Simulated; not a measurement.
Method: DFT PBE, scalar-relativistic, plane waves, PAW. Plane waves to 420 eV, an 8×8×6 mesh through Γ for the 12-atom cell and 0.10 eV Gaussian smearing; no spin polarisation.

Formation energies are uncorrected and count from the elements' standard states at the same level.

Problem. Propose a candidate for a tetragonal metal that holds Si and 2 more elements, with a formation energy near −0.47 eV/atom and about 14 Å³ per atom, in a cell of 12 atoms. Its symmetry should be P4/mmm (No. 123).

Solution. TiSi8Mo3, space group P4/mmm (No. 123). Ti has 10 Si at 2.63–2.64 Å and 4 Mo at 3.22 Å; Si on a site of symmetry 4mm is surrounded by 5 Si at 2.61–2.65 Å, 5 Mo at 2.62–2.67 Å and 4 Si at 3.22 Å; Si on a site of symmetry 2mm is surrounded by 2 Ti at 2.63 Å, 3 Mo at 2.63–2.65 Å, 5 Si at 2.63–2.65 Å and 4 Si at 3.22 Å; Mo on a site of symmetry 4/mmm is surrounded by 10 Si at 2.63–2.67 Å and 4 Ti at 3.22 Å; 2 more sites not described.

```
Ti Si Mo
1.0
     4.55097    0.00000    0.00000
     0.00000    4.55097    0.00000
     0.00000    0.00000    7.94830
Ti Si Mo
1 8 3
Direct
  0.50000 0.50000 0.00000
  0.00000 0.00000 0.33583
  0.00000 0.50000 0.83398
  0.50000 0.00000 0.83398
  0.50000 0.50000 0.33264
  0.00000 0.00000 0.66417
  0.00000 0.50000 0.16602
  0.50000 0.00000 0.16602
  0.50000 0.50000 0.66736
  0.00000 0.00000 0.00000
  0.00000 0.50000 0.50000
  0.50000 0.00000 0.50000
```

The volume per atom is 13.72 Å³ and the density is 5.65 g/cm³. The formation energy is −0.47 eV/atom. The gap on the 8×8×6 mesh of the 12-atom cell is 0 eV (a metal).

The cell was found from a structure generator's guess, not taken from experiment. Other answers may fit too; this one was computed.

A structure relaxed within its symmetry needn't be a true minimum.

Wall times with 12 atoms in the input, where recorded: PBE single point (2 runs), 16 to 61 s each; PBE cell relaxation (2 runs), 98 s to 5.2 min each. They ran on one thread of AMD EPYC (Zen 3). Launch command: `dft run input.yaml --threads 1 --pin off --max-ram 2560MiB --backend cpu --events-out ev --progress --plain --runs-dir out`. Each time covers all that its run computed. The hosts were shared, so the times are rough. The program was a development build.
